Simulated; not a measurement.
Method: DFT PBE, scalar-relativistic, plane waves, PAW. Cutoff 420 eV, Γ-centred meshes of about 0.25 Å⁻¹ or finer for metals and 0.3 Å⁻¹ for insulators (2π included), Gaussian smearing. Collinear spin where magnetic atoms keep a moment.

Relaxed structures of Cu2MoN3, with energies over the first row. Coordination counts N atoms around Cu and Mo (those within 1.25 times the shortest such distance or 1.15 times the sum of covalent radii; a plus sign parts nearer from farther groups; the shortest distance is added where it is long for a bond; a slash parts the counts of unlike sites).

```csv
#,form,sites,V (Å³/atom),coordination,ΔE (meV/atom),moments
1,P-3m1,"Cu 2d; Mo 1a; N 2d, 1b",10.2,"Cu 3+3, Mo 6",0,no moments
2,P-6m2,"Cu 2g; Mo 1a; N 1b, 2h",10.9,"Cu 1+3, Mo 6",39,no moments
3,I4/mmm,"Cu 4d; Mo 2a; N 4e, 2b",10.9,"Cu 4, Mo 2+4",142,no moments
```

A further structure, relaxed alike (no moments):

```
Cu Mo N
1.0
     3.77918    0.00000    0.00000
     0.00000    3.77918    0.00000
     0.00000    0.00000    5.42298
Cu Mo N
2 1 3
Direct
  0.50000 0.50000 0.68918
  0.50000 0.50000 0.16433
  0.00000 0.00000 0.40170
  0.00000 0.00000 0.72531
  0.00000 0.50000 0.26775
  0.50000 0.00000 0.26775
```

Problem. Place it among the others.

Solution. It falls between rows 2 and 3, 125 meV/atom above row 1, with space group P4mm (No. 99) and 12.9 Å³/atom. Counting N atoms around Cu and Mo, this cell has Cu 4/4+4 from 2.7 Å, Mo 1+4 and row 1 has Cu 3+3, Mo 6. Around Cu on its first site lie 1 Cu at 2.58 Å, 4 N at 2.68 Å, 1 Cu at 2.85 Å, 4 N at 2.97 Å and 4 Mo at 3.09 Å; Cu on its second site is surrounded by 4 N at 1.97 Å, 1 Cu at 2.58 Å, 1 Cu at 2.85 Å and 4 Mo at 2.97 Å; around Mo lie 1 N at 1.75 Å, 4 N at 2.02 Å and 8 Cu at 2.97–3.09 Å; N on a site of symmetry 4mm is surrounded by 1 Mo at 1.75 Å and 4 Cu at 2.68 Å; 1 more site not described.

Even the lowest cell shown lies +0.52 eV/atom against the elements' standard structures at this level. For metals, differences of a few meV/atom aren't resolved. A magnetic state wasn't ruled out in cells without spin, among them P-6m2, I4/mmm. Trial moments fell under 0.15 μB along the way in P4mm; another start might hold them. With atoms moved at random, row 1 (by 181 meV/atom) fell into a lower structure. Row 2, row 3 and the further cell had no clear such test and can be saddle points. Some candidate types were left out of the draw beforehand, so a known form may be missing.

Cost: 8 of the runs behind this (2 unconverged or failed) lasted 66 s to 12 min of wall time each (median 3.1 min), on 1 to 3 threads of Arm Neoverse V1. Of these: PBE cell relaxation (5 runs, 6 atoms), 66 s to 8.4 min each on one thread; PBE phonon run, 12 min on 3 threads. Launch command of the longest: `dft run input.yaml --threads 3 --pin off --max-ram 7680MiB --backend cpu --events-out ev --progress --plain --runs-dir out`. The times give a sense of scale, and aren't a controlled comparison. The hosts were shared, so the times are rough. The program was a development build.
